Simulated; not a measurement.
Equation of state of calcium, bcc

Level of theory: DFT, r2SCAN, plane waves (500 eV) with PAW, scalar-relativistic. The PAW files were generated under PBE, with cores re-solved for the functional.

The cell is scaled uniformly from the relaxed one, with fractional coordinates and shape fixed. Energies are extrapolated to zero smearing, pressures are those at the given smearing. Magnetic state: spin not included.

```
V (Å³/atom)  E − E₀ (meV/atom)  P (GPa)
     38.052               40.9     2.70
     39.781               17.5     1.67
     41.511                4.3     0.77
     43.241                0.0     0.00
     44.970                3.3    -0.65
     46.700               13.2    -1.21
     48.430               28.7    -1.68
```

Fit a third-order Birch-Murnaghan equation.

V₀ = 43.31 Å³/atom, B₀ = 17.6 GPa, B₀′ = 2.8.

Cost: 7 timed runs behind this (r2SCAN equation of state) took 3.2 to 6.7 s of wall time each (median 5.7 s), on one thread of Intel Xeon Platinum 8259CL (Skylake/Cascade Lake). The hosts were shared with other jobs. The program was a development build.
